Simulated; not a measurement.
Trial structure of SnGe, not yet relaxed:

```cif
data_structure
_symmetry_space_group_name_H-M 'Cmmm'
_symmetry_Int_Tables_number 65
_cell_length_a 3.6693
_cell_length_b 5.0806
_cell_length_c 5.0806
_cell_angle_alpha 90.000
_cell_angle_beta 90.000
_cell_angle_gamma 90.000
_cell_volume 94.71
loop_
_atom_site_label
_atom_site_type_symbol
_atom_site_symmetry_multiplicity
_atom_site_Wyckoff_symbol
_atom_site_fract_x
_atom_site_fract_y
_atom_site_fract_z
_atom_site_occupancy
Sn1 Sn 2 b 0.50000 0.00000 0.00000 1
Ge1 Ge 2 d 0.00000 0.00000 0.50000 1
```

Level of theory: DFT PBE, scalar-relativistic, plane waves, PAW. Settings: cutoff 420 eV, Γ-centred mesh 6×6×4 on the computed 2-atom cell, Gaussian smearing of 0.10 eV; no spin polarisation.

Formation energies are uncorrected and refer to the elements' standard structures at the same level. The references include grey tin.

Q: Estimate its pressure, forces and energy as it stands.

A: The pressure is -0.1 GPa (the mean over three directions, positive in compression), the largest force is 0.00 eV/Å (symmetry fixes the atoms), and the energy is +0.27 eV/atom against the elements. The shortest distance is 3.13 Å.

Q: How much does it gain on relaxing, and where does it end?

A: Relaxing gains under 0.1 eV/atom (the start's value is from the coarse mesh, so the gain is rough) in 23 ionic steps and ends at +0.22 eV/atom on the finer mesh. The symmetry goes from Cmmm (No. 65) to P4/mmm (No. 123). The end has the tetragonally distorted caesium chloride type. The volume per atom shrinks by 0.9 %, from 23.7 to 23.5 Å³. The shortest distance goes from 3.13 Å (Sn–Ge, Ge–Ge and Sn–Sn) to 3.13 Å (Sn–Ge). Conventional cell: a = 3.466 Å, c = 3.907 Å. Sn has 8 Ge at 3.13 Å, 4 Sn at 3.47 Å and 2 Sn at 3.91 Å; Ge is surrounded by 8 Sn at 3.13 Å, 4 Ge at 3.47 Å and 2 Ge at 3.91 Å.

The last run used an 18×18×12 mesh (in the run's order of axes) for its 2-atom cell and Gaussian smearing of 0.10 eV. The end has Cmmm (No. 65) at a tolerance of 0.01 Å; the cell shown is made exact in the group found at 0.05 Å. The relaxation can't lower the symmetry of the start. Symmetry constrained the relaxation, so the result can be a saddle point.

Wall times with 2 atoms in the input, where recorded: PBE single point, 3.2 s; PBE cell relaxation, 16 min. They ran on one thread of AMD EPYC (Zen 3). Launch command: `dft run input.yaml --threads 1 --pin off --max-ram 2560MiB --backend cpu --events-out ev --progress --plain --runs-dir out`. The times give a sense of scale, and aren't a controlled comparison. The hosts were shared, so the times are rough. The program was a development build.
